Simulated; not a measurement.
## Structure search for Nb2Te6Mo

Computed with DFT PBE, scalar-relativistic, plane waves, PAW. Settings: cutoff 420 eV, Γ-centred meshes spaced at most about 0.3 Å⁻¹, and about 0.25 Å⁻¹ or finer for metals (2π included), Gaussian smearing. No spin polarisation.

The zero of energy is the elements' standard structures at the same level; no fitted shifts are applied.

These are static total energies at zero pressure. Larger cells and other orderings weren't all tried, so the list isn't exhaustive. For metals, differences of a few meV/atom aren't resolved. Weakly bound directions are ill-defined at this level, which has no dispersion term (P-62m, R-3, P-31m, P-3m1), and this can change margins and order among such cells. Spin–orbit coupling, which can matter for Te, is left out. The reference form of Te is held partly by dispersion forces, which this level lacks.

Invented guesses were relaxed alike, and ends that match in structure were merged. ΔE counts from the first row. Coordination counts Te atoms around Mo and Nb (those within 1.25 times the shortest such distance or 1.15 times the sum of covalent radii, 1.27 where that leaves under three). The ends were matched against large subsets of the Crystallography Open Database and the Materials Project, so a missing match doesn't prove that a structure is unreported.

```tsv
#	reached from	type and space group	atoms	Å³/atom	coordination	ΔE (meV/atom)	gap on mesh (eV)	in databases	checks
1	Nb/Mo ordered on a cell of Te2Mo	P-62m (No. 189)	9	31.9	Nb 6, Mo 6	0	0.00	no match	-
2	Nb/Mo ordered on a cell of NbTe2	R-3 (No. 148)	9	29.5	Nb 6, Mo 6	40	0.00	no match	-
3	Nb/Mo ordered on a cell of NbTe2	P-31m (No. 162)	9	29.6	Nb 6, Mo 6	41	0.00	no match	-
4	Nb/Mo ordered on a cell of NbTe2	P-3m1 (No. 164)	9	28.8	Nb 6, Mo 6	58	0.00	no match	imaginary modes on a 2×2×1 q mesh (to 167i cm⁻¹)
```

The lowest: Space group P-62m (No. 189), hexagonal, a = 6.296 Å, c = 8.358 Å. Nb is surrounded by 6 Te at 2.81 Å; Te has 1 Mo at 2.76 Å and 2 Nb at 2.81 Å; Mo is surrounded by 6 Te at 2.76 Å. Its energy over the elements is −0.36 eV/atom. A negative formation energy is needed for stability but isn't enough: competing phases decide. An observed structure of this formula, if there is one, may be missing.

```
CELL_PARAMETERS angstrom
6.29590 0.00000 0.00000
-3.14795 5.45241 0.00000
0.00000 0.00000 8.35848
ATOMIC_POSITIONS crystal
Nb 0.33333 0.66667 0.00000
Nb 0.66667 0.33333 0.00000
Te 0.32703 0.00000 0.77980
Te 0.00000 0.32703 0.77980
Te 0.67297 0.67297 0.77980
Te 0.32703 0.00000 0.22021
Te 0.00000 0.32703 0.22021
Te 0.67297 0.67297 0.22021
Mo 0.00000 0.00000 0.00000
```

The second: Space group R-3 (No. 148), trigonal, a = 6.268 Å, c = 23.446 Å. Around Nb lie 6 Te at 2.80 Å; around Te lie 1 Mo at 2.77 Å and 2 Nb at 2.80 Å; Mo has 6 Te at 2.77 Å. Counting Te atoms around Mo and Nb, the first and the second both have Nb 6, Mo 6. Shaken at random and relaxed again, row 4 came back. Cells without such a test can be saddle points.

Space group R-3:H (No. 148). a = 6.268 Å, b = 6.268 Å, c = 23.446 Å, α = 90.00°, β = 90.00°, γ = 120.00°
| atom | site | symmetry | x | y | z |
| --- | --- | --- | --- | --- | --- |
| Nb | 6c | 3. | 0.0000 | 0.0000 | 0.1667 |
| Te | 18f | 1 | 0.6624 | 0.9956 | 0.0877 |
| Mo | 3b | -3. | 0.3333 | 0.6667 | 0.1667 |

Some structure types and database cells were kept out of the candidates from the start, so a known form may be missing.
